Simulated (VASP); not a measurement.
# BeTe (P-6m2) in VASP: relaxation of cell and atoms with PBE

Aim: the relaxation of cell and atoms of BeTe with PBE.

All numbers are computed with VASP 6.6.1; they aren't measurements. Logs are shortened: lines on timing, memory, paths and dates and some standing lists are left out, and cuts for length are marked.

### Step 1. The crystal as given

Symmetry: P-6m2, No. 187, hexagonal system. Conventional cell: a = 3.511 Å, b = 3.511 Å, c = 3.603 Å, α = 90.00°, β = 90.00°, γ = 120.00°. Be (site symmetry -6m2) is surrounded by 6 Te at 2.71 Å. Te (site symmetry -6m2) is surrounded by 6 Be at 2.71 Å.

The cell was built by a generator and needn't be a form met in nature.

### Step 2. Relaxation of cell and atoms, PBE

File INCAR:

```
SYSTEM = BeTe
PREC = Normal
ENCUT = 520
EDIFF = 1E-4
ISMEAR = 0
SIGMA = 0.15
LREAL = .False.
LASPH = .True.
NELM = 60
ALGO = Fast
ISIF = 3
LWAVE = .False.
LCHARG = .False.
GGA = PE
IBRION = 2
NSW = 24
EDIFFG = -0.08
```

File KPOINTS:

```
Automatic mesh
0
Gamma
  5 5 4
  0 0 0
```

File POSCAR:

```
BeTe
1.0
    3.5108968000      0.0000000000      0.0000000000
   -1.7554484000      3.0405258200      0.0000000000
    0.0000000000      0.0000000000      3.6032658100
Be Te
1 1
Direct
    0.0000000000      0.0000000000      0.5000000000
    0.6666666700      0.3333333300      0.0000000000
```

Potentials or basis: VASP PAW PBE potentials, release 64 (Be, Te).

Started as:

```bash
> cat potpaw_PBE.64/Be/POTCAR potpaw_PBE.64/Te/POTCAR > POTCAR
> mpirun -np 1 vasp_std > vasp.out
```

OUTCAR:

```text
SYSTEM = BeTe
   PREC = Normal
   ENCUT = 520
   EDIFF = 1E-4
   ISMEAR = 0
   LREAL = .False.
   LASPH = .True.
   NELM = 60
   ISIF = 3
   GGA = PE
   IBRION = 2
   NSW = 24
   EDIFFG = -0.08

 ion  position               nearest neighbor table
   1  0.000  0.000  0.500-   2 2.71   2 2.71   2 2.71   2 2.71   2 2.71   2 2.71
   2  0.667  0.333  0.000-   1 2.71   1 2.71   1 2.71   1 2.71   1 2.71   1 2.71

  LATTYP: Found a hexagonal cell.
 ALAT       =     3.5108968000
 C/A-ratio  =     1.0263092353

  Lattice vectors:

 A1 = (   3.5108968000,   0.0000000000,   0.0000000000)
 A2 = (  -1.7554484000,   3.0405258200,   0.0000000000)
 A3 = (   0.0000000000,   0.0000000000,   3.6032658100)

Analysis of symmetry for initial positions (statically):
=====================================================================
 Subroutine PRICEL returns:
 Original cell was already a primitive cell.

 Routine SETGRP: Setting up the symmetry group for a
 hexagonal supercell.

 Subroutine GETGRP returns: Found 12 space group operations
 (whereof 12 operations were pure point group operations)
 out of a pool of 24 trial point group operations.

The static configuration has the point symmetry D_3h.

Analysis of symmetry for dynamics (positions and initial velocities):
=====================================================================
 Subroutine PRICEL returns:
 Original cell was already a primitive cell.

 Routine SETGRP: Setting up the symmetry group for a
 hexagonal supercell.

 Subroutine GETGRP returns: Found 12 space group operations
 (whereof 12 operations were pure point group operations)
 out of a pool of 24 trial point group operations.

The dynamic configuration has the point symmetry D_3h.

 Subroutine INISYM returns: Found 12 space group operations
 (whereof 12 operations are pure point group operations),
 and found     1 'primitive' translations

----------------------------------------------------------------------------------------

                                     Primitive cell

  volume of cell :      38.4648

  direct lattice vectors                    reciprocal lattice vectors
     3.510896800  0.000000000  0.000000000     0.284827512  0.164445241  0.000000000
    -1.755448400  3.040525820  0.000000000     0.000000000  0.328890481  0.000000000
     0.000000000  0.000000000  3.603265810     0.000000000  0.000000000  0.277526015

  length of vectors
     3.510896800  3.510896801  3.603265810     0.328890481  0.328890481  0.277526015

  position of ions in fractional coordinates (direct lattice)
     0.000000000  0.000000000  0.500000000
     0.666666670  0.333333330  0.000000000

  ion indices of the primitive-cell ions
   primitive index   ion index
                 1           1
                 2           2

----------------------------------------------------------------------------------------

 KPOINTS: Automatic mesh

Automatic generation of k-mesh.
 Grid dimensions read from file:
 generate k-points for:    5    5    4

 Generating k-lattice:

  Cartesian coordinates                     Fractional coordinates (reciprocal lattice)
     0.056965502  0.032889048  0.000000000     0.200000000  0.000000000  0.000000000
     0.000000000  0.065778096  0.000000000     0.000000000  0.200000000  0.000000000
     0.000000000  0.000000000  0.069381504     0.000000000  0.000000000  0.250000000

  Length of vectors
     0.065778096  0.065778096  0.069381504

  Shift w.r.t. Gamma in fractional coordinates (k-lattice)
     0.000000000  0.000000000  0.000000000

 Subroutine IBZKPT returns following result:
 ===========================================

 Found     15 irreducible k-points:

 Following reciprocal coordinates:
            Coordinates               Weight
  0.000000  0.000000  0.000000      1.000000
  0.200000 -0.000000  0.000000      6.000000
  0.400000 -0.000000  0.000000      6.000000
  0.200000  0.200000  0.000000      6.000000
  0.400000  0.200000  0.000000      6.000000
  0.000000  0.000000  0.250000      2.000000
  0.200000 -0.000000  0.250000     12.000000
  0.400000 -0.000000  0.250000     12.000000
  0.200000  0.200000  0.250000     12.000000
  0.400000  0.200000  0.250000     12.000000
  0.000000  0.000000  0.500000      1.000000
  0.200000 -0.000000  0.500000      6.000000
  0.400000 -0.000000  0.500000      6.000000
  0.200000  0.200000  0.500000      6.000000
  0.400000  0.200000  0.500000      6.000000
   k-points           NKPTS =     15   k-points in BZ     NKDIM =     15   number of bands    NBANDS=      8
   number of dos      NEDOS =    301   number of ions     NIONS =      2
   total plane-waves  NPLWV =   8000
   dimension x,y,z NGX =    20 NGY =   20 NGZ =   20
   dimension x,y,z NGXF=    40 NGYF=   40 NGZF=   40
   ions per type =               1   1
   NGX,Y,Z   is equivalent  to a cutoff of   9.47,  9.47,  9.23 a.u.
   NGXF,Y,Z  is equivalent  to a cutoff of  18.94, 18.94, 18.46 a.u.
 SYSTEM =  BeTe
   PREC   = normal    normal or accurate (medium, high low for compatibility)
   ISTART =      0    job   : 0-new  1-cont  2-samecut
   ICHARG =      2    charge: 1-file 2-atom 10-const
   ISPIN  =      1    spin polarized calculation?
   LNONCOLLINEAR =      F non collinear calculations
   LSORBIT =      F    spin-orbit coupling
   LASPH  =      T    aspherical Exc in radial PAW
   ENCUT  =  520.0 eV  38.22 Ry    6.18 a.u.   6.53  6.53  6.70*2*pi/ulx,y,z
   NELM   =     60;   NELMIN=  2; NELMDL= -5     # of ELM steps
   EDIFF  = 0.1E-03   stopping-criterion for ELM
   LREAL  =      F    real-space projection
   EDIFFG = -.8E-01   stopping-criterion for IOM
   NSW    =     24    number of steps for IOM
   IBRION =      2    ionic relax: 0-MD 1-quasi-New 2-CG
   NFREE  =      1    steps in history (QN), initial steepest desc. (CG)
   ISIF   =      3    stress and relaxation
   ISYM   =      2    0-nonsym 1-usesym 2-fastsym
   POTIM  = 0.5000    time-step for ionic-motion
   TEBEG  =    0.0;   TEEND  =   0.0 temperature during run
   PSTRESS=    0.0 pullay stress
   NELECT =       8.0000    total number of electrons
   NUPDOWN=      -1.0000    fix difference up-down
   EMIN   =  10.00;   EMAX   =-10.00  energy-range for DOS
   EFERMI =   0.00;   METHOD = LEGACY
   ISMEAR =     0;   SIGMA  =   0.15  broadening in eV -4-tet -1-fermi 0-gaus
   EFERMI_NEDOS =   21; number of points for ismear=-14 and -15
   IALGO  =     68    algorithm
   IMIX   =      4    mixing-type and parameters
     AMIX     =   0.40;   BMIX     =  1.00
     AMIX_MAG =   1.60;   BMIX_MAG =  1.00
  volume/ion in A,a.u.               =      19.23       129.79
  Fermi-wavevector in a.u.,A,eV,Ry     =   0.969953  1.832944 12.800468  0.940808
  Thomas-Fermi vector in A             =   2.100048
   LORBIT       =      0    0 simple, 1 ext, 2 COOP (PROOUT), +10 PAW based schemes
   GGA     = PE    functional components
   LHFCALC =     F    Hartree Fock is set to
   AEXX    =    0.0000 exact exchange contribution
   IVDW    =     0    specifies the selected vdW correction
   LEPSILON=     F    determine dielectric tensor
   LRPA    =     F    only Hartree local field effects (RPA)
 conjugate gradient relaxation of ions
 non-spin polarized calculation
 RMM-DIIS sequential band-by-band and
 Gauss-broadening in eV      SIGMA  =   0.15
  energy-cutoff  :      520.00
  volume of cell :       38.46
 maximum number of plane-waves:      1057
   NGX = 13   NGY = 13   NGZ = 13

--------------------------------------- Ionic step        1  -------------------------------------------

 number of electron       7.9999996 magnetization

 Free energy of the ion-electron system (eV)
  ---------------------------------------------------
  ext. energy  EPLUGINS =         0.00000000
  ---------------------------------------------------
  free energy    TOTEN  =        -5.91072712 eV

  energy without entropy =       -5.89821674  energy(sigma->0) =       -5.90447193

------------------------ aborting loop because EDIFF is reached ----------------------------------------

  FORCE on cell =-STRESS in cart. coord.  units (eV):
  Direction    XX          YY          ZZ          XY          YZ          ZX
  --------------------------------------------------------------------------------------
  -------------------------------------------------------------------------------------
  Total        1.9082913      1.9082913     -2.1343227     -0.0000000     -0.0000000     -0.0000000
  in kB       79.4862826     79.4862827    -88.9011962     -0.0000000     -0.0000000     -0.0000000
  external PRESSURE =      23.3571230 kB  Pullay stress =       0.0000000 kB

 VOLUME and BASIS-vectors are now :
 -----------------------------------------------------------------------------
  energy-cutoff  :      520.00
  volume of cell :       38.46
      direct lattice vectors                 reciprocal lattice vectors
     3.510896800  0.000000000  0.000000000     0.284827512  0.164445241  0.000000000
    -1.755448400  3.040525820  0.000000000     0.000000000  0.328890481  0.000000000
     0.000000000  0.000000000  3.603265810     0.000000000  0.000000000  0.277526015
[... 145 lines left out ...]
 POSITION                                       TOTAL-FORCE (eV/Angst)
 -----------------------------------------------------------------------------------
     -0.00000     -0.00000      1.62214        -0.000000     -0.000000      0.000000
      1.91182      1.10379     -0.00000         0.000000      0.000000      0.000000
 -----------------------------------------------------------------------------------
    total drift:                               -0.000006      0.000003      0.000000

  FREE ENERGIE OF THE ION-ELECTRON SYSTEM (eV)
  ---------------------------------------------------
  free  energy   TOTEN  =        -6.1710351601 eV

  energy  without entropy=       -6.1638744782  energy(sigma->0) =       -6.16745482

--------------------------------------- Ionic step        6  -------------------------------------------

 number of electron       8.0000002 magnetization

 Free energy of the ion-electron system (eV)
  ---------------------------------------------------
  ext. energy  EPLUGINS =         0.00000000
  ---------------------------------------------------
  free energy    TOTEN  =        -6.17179984 eV

  energy without entropy =       -6.16546591  energy(sigma->0) =       -6.16863288

 E-fermi :   7.2616     XC(G=0):  -9.6588

 val. band max:        7.0641359525   @ k =   0.2000  -0.0000   0.5000
 cond. band min:       7.2932434757   @ k =   0.4000   0.2000   0.5000
 fundamental gap:      0.2291075232
 Fermi energy:         7.2615546931

 k-point     1 :       0.0000    0.0000    0.0000
  band No.  band energies     occupation
      1      -6.6530      2.00000
      2       5.5217      2.00000
      3       5.5217      2.00000
      4       6.5994      2.00000
      5       8.2361      0.00000
      6      10.1843      0.00000
      7      10.1843      0.00000
      8      11.7400      0.00000

 k-point     2 :       0.2000   -0.0000    0.0000
  band No.  band energies     occupation
      1      -6.2860      2.00000
      2       2.9732      2.00000
      3       4.7707      2.00000
      4       7.0395      1.96369
      5       8.7510      0.00000
      6      10.8534      0.00000
      7      11.7359      0.00000
      8      12.8827      0.00000
[... 163 lines left out ...]
 POSITION                                       TOTAL-FORCE (eV/Angst)
 -----------------------------------------------------------------------------------
     -0.00000     -0.00000      1.62754         0.000000     -0.000000     -0.000000
      1.90711      1.10107     -0.00000        -0.000000      0.000000      0.000000
 -----------------------------------------------------------------------------------
    total drift:                               -0.000006      0.000003      0.000000

  FREE ENERGIE OF THE ION-ELECTRON SYSTEM (eV)
  ---------------------------------------------------
  free  energy   TOTEN  =        -6.1717998389 eV

  energy  without entropy=       -6.1654659123  energy(sigma->0) =       -6.16863288

 reached required accuracy - stopping structural energy minimisation
```

Wall time 6.5 s (1 thread of Intel Xeon 6975P-C (Granite Rapids), shared host); peak memory 0.12 GiB.

What came out:

| Item | Value |
| --- | --- |
| Free energy | -6.1718 eV |
| Relaxed volume | 20.51 Å³/atom |
| Relaxed cell | a = 3.814 Å, b = 3.814 Å, c = 3.255 Å, α = 90.00°, β = 90.00°, γ = 120.00° |
| Space group after relaxing (to 0.05 Å) | P-6m2 (No. 187) |
| Energy gained by relaxing | 130.5 meV/atom |
| Ionic steps | 6 |
| Pressure after relaxing | -0.5 GPa |
| Band gap on the k mesh | none (metal or under the smearing width) |

Step by step:
| step | energy change (eV) | largest force (eV/Å) | pressure (GPa) | volume (Å³) |
| --- | --- | --- | --- | --- |
| 1 | 0.0000 | 0.0000 | 2.34 | 38.46 |
| 2 | -0.1829 | 0.0000 | 0.39 | 39.92 |
| 3 | -0.2587 | 0.0000 | -0.38 | 40.86 |
| 4 | -0.1049 | 0.0000 | 1.37 | 42.32 |
| 5 | -0.2603 | 0.0000 | -0.43 | 41.08 |
| 6 | -0.2611 | 0.0000 | -0.47 | 41.01 |

Final structure:
```
Be Te
1.0
     3.81422    0.00000    0.00000
    -1.90711    3.30321    0.00000
     0.00000    0.00000    3.25509
Be Te
1 1
Direct
  0.00000 0.00000 0.50000
  0.66667 0.33333 0.00000
```

Levels at points of the mesh, in eV from the Fermi level:
| k point | band 1 | band 2 | band 3 | band 4 | band 5 | band 6 | band 7 | band 8 |
| --- | --- | --- | --- | --- | --- | --- | --- | --- |
| (0.00, 0.00, 0.00) | -13.91 | -1.74 | -1.74 | -0.66 | 0.97 | 2.92 | 2.92 | 4.48 |
| (0.00, 0.00, 0.50) | -12.01 | -7.65 | 0.33 | 0.33 | 2.89 | 3.04 | 3.04 | 4.66 |

Caveat: the k mesh is coarse (spacing up to 0.44 Å⁻¹), so the values aren't converged; the relaxation stopped at a loose force limit of 0.08 eV/Å, so its end isn't a converged minimum. The run has no spin-orbit coupling, so splittings on Te are missing.
